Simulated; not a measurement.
Polymorphs of Cu4Sn

Method: DFT PBE, scalar-relativistic, plane waves, PAW. Settings: cutoff 420 eV, Γ-centred meshes spaced at most about 0.3 Å⁻¹, and about 0.25 Å⁻¹ or finer for metals (2π included), Gaussian smearing. No spin polarisation.

Formation energies are uncorrected and refer to the elements' standard structures at the same level. The references include grey tin.

These are static total energies at zero pressure. Larger cells and other orderings weren't all tried, so the list isn't exhaustive.

Invented guesses were relaxed alike, and ends that match in structure were merged. ΔE counts from the first row. Coordination counts all near atoms (those within 1.25 times the shortest distance at each site; a plus sign parts nearer from farther groups; a slash parts the counts of unlike sites). The ends were matched against large subsets of the Crystallography Open Database and the Materials Project, so a missing match doesn't prove that a structure is unreported.

```csv
#,reached from,type and space group,atoms,Å³/atom,coordination,ΔE (meV/atom),gap on mesh (eV),in databases,checks
1,Cu and Sn ordered on fcc sites,I4/m (No. 87),5,14.0,"Cu 12, Sn 12",0,0.00,no match,no imaginary mode at Γ (other wave vectors untested)
2,Cu and Sn ordered on hcp sites,P6_3/mmc (No. 194),10,15.2,"Cu 3+9/6+6, Sn 12",258,0.00,no match,-
3,"GeF4 type (I-43m), changed on relaxing",Im-3m (No. 229),5,19.4,"Cu 2+6, Sn 8",495,0.00,no match,-
4,Fe4N type (Pm-3m),Pm-3m (No. 221),5,22.2,"Cu 2/12+8, Sn 6",978,0.00,no match,-
```

The lowest: Space group I4/m (No. 87), tetragonal, a = 6.069 Å, c = 3.813 Å. Cu has 9 Cu at 2.58–2.80 Å and 3 Sn at 2.70–2.75 Å; Sn has 12 Cu at 2.70–2.75 Å. Its energy over the elements is +0.03 eV/atom. A positive value: parting into the elements would lower its energy. An observed structure of this formula, if there is one, may be missing.

```cif
data_structure
_symmetry_space_group_name_H-M 'P 1'
_symmetry_Int_Tables_number 1
_cell_length_a 4.6956
_cell_length_b 4.6956
_cell_length_c 4.6956
_cell_angle_alpha 99.487
_cell_angle_beta 99.487
_cell_angle_gamma 132.095
_cell_volume 70.21
loop_
_atom_site_label
_atom_site_type_symbol
_atom_site_fract_x
_atom_site_fract_y
_atom_site_fract_z
_atom_site_occupancy
Cu1 Cu 0.81127 0.40283 0.21410 1
Cu2 Cu 0.40283 0.18873 0.59156 1
Cu3 Cu 0.59717 0.81127 0.40844 1
Cu4 Cu 0.18873 0.59717 0.78590 1
Sn1 Sn 0.00000 0.00000 0.00000 1
```

The second: Space group P6_3/mmc (No. 194), hexagonal, a = 2.938 Å, c = 20.300 Å. Cu on its first site is surrounded by 3 Cu at 2.52 Å, 3 Sn at 2.83 Å and 6 Cu at 2.94 Å; Cu on its second site has 6 Cu at 2.52–2.53 Å and 6 Cu at 2.94 Å; around Sn lie 6 Cu at 2.83 Å and 6 Sn at 2.94 Å. Counting all near atoms, the first has Cu 12, Sn 12 and the second has Cu 3+9/6+6, Sn 12. Shaken at random and relaxed again, row 1 came back. Cells without such a test can be saddle points.

```cif
data_structure
_symmetry_space_group_name_H-M 'P6_3/mmc'
_symmetry_Int_Tables_number 194
_cell_length_a 2.9381
_cell_length_b 2.9381
_cell_length_c 20.2997
_cell_angle_alpha 90.000
_cell_angle_beta 90.000
_cell_angle_gamma 120.000
_cell_volume 151.76
loop_
_atom_site_label
_atom_site_type_symbol
_atom_site_symmetry_multiplicity
_atom_site_Wyckoff_symbol
_atom_site_fract_x
_atom_site_fract_y
_atom_site_fract_z
_atom_site_occupancy
Cu1 Cu 4 f 0.33333 0.66667 0.86189 1
Cu2 Cu 4 f 0.33333 0.66667 0.04609 1
Sn1 Sn 2 c 0.33333 0.66667 0.25000 1
```

Some types were kept out of the candidates beforehand, so the set may lack a known form.
